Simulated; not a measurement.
## Structure search for Rb₃NbS₃

Computed with DFT PBE, scalar-relativistic, plane waves, PAW. All cells share a 420 eV cutoff and Γ-centred k meshes spaced at most about 0.3 Å⁻¹ (about 0.25 or finer for metals, 2π included). No spin polarisation.

The zero of energy is the elements' standard structures at the same level; no fitted shifts are applied.

Temperature and zero-point effects are left out. Larger cells and other orderings weren't all tried, so the list isn't exhaustive. Weakly bound directions are ill-defined at this level, which has no dispersion term (P-62m at 104.1 Å³/atom), and this can change margins and order among such cells. Kohn–Sham gaps at this level usually fall short of measured ones. The reference form of S is held partly by dispersion forces, which this level lacks.

Invented guesses were relaxed alike, and ends that match in structure were merged. ΔE counts from the first row. Coordination counts S atoms around Nb and Rb (those within 1.25 times the shortest such distance or 1.15 times the sum of covalent radii).

```json
{"#": "1", "reached from": "Tl3SbS3 type (R3m)", "type and space group": "R3m (No. 160)", "atoms": "7", "Å³/atom": "35.4", "coordination": "Rb 6, Nb 3", "ΔE (meV/atom)": "0", "gap on mesh (eV)": "0.95"}
{"#": "2", "reached from": "random cell", "type and space group": "P-62m (No. 189)", "atoms": "7", "Å³/atom": "29.5", "coordination": "Rb 6, Nb 6", "ΔE (meV/atom)": "48", "gap on mesh (eV)": "0.00"}
{"#": "3", "reached from": "random cell", "type and space group": "P-62m (No. 189)", "atoms": "7", "Å³/atom": "104.1", "coordination": "Rb 2, Nb 3", "ΔE (meV/atom)": "192", "gap on mesh (eV)": "0.97"}
```

The lowest: Space group R3m (No. 160), trigonal, a = 11.243 Å, c = 6.787 Å. Rb has 4 S at 3.38–3.58 Å, 2 S at 3.84 Å, 2 Nb at 4.04–4.26 Å and 4 Rb at 4.11 Å; Nb is surrounded by 3 S at 2.28 Å and 6 Rb at 4.04–4.26 Å; S is surrounded by 1 Nb at 2.28 Å, 4 Rb at 3.38–3.58 Å and 2 Rb at 3.84 Å. Its energy over the elements is −0.938 eV/atom. A negative formation energy is needed for stability but isn't enough: competing phases decide. An observed structure of this formula, if there is one, may be missing.

```
Rb Nb S
1.0
     5.62157    3.24562    2.26245
    -5.62157    3.24562    2.26245
     0.00000   -6.49123    2.26245
Rb Nb S
3 1 3
Direct
  0.53235 0.53235 0.13087
  0.53235 0.13087 0.53235
  0.13087 0.53235 0.53235
  0.89531 0.89531 0.89531
  0.66851 0.02005 0.02005
  0.02005 0.02005 0.66851
  0.02005 0.66851 0.02005
```

The second: Space group P-62m (No. 189), hexagonal, a = 8.357 Å, c = 3.414 Å. Rb has 2 S at 3.34 Å, 2 Rb at 3.41 Å, 4 S at 3.54 Å and 1 Nb at 3.58 Å; Nb has 6 S at 2.56 Å, 2 Nb at 3.41 Å and 3 Rb at 3.58 Å; S has 2 Nb at 2.56 Å, 4 S at 3.30–3.41 Å, 2 Rb at 3.34 Å and 4 Rb at 3.54 Å. Counting S atoms around Nb and Rb, the first has Rb 6, Nb 3 and the second has Rb 6, Nb 6. Cells relaxed within their symmetry can be saddle points. Some types were kept out of the candidates beforehand, so the set may lack a known form.
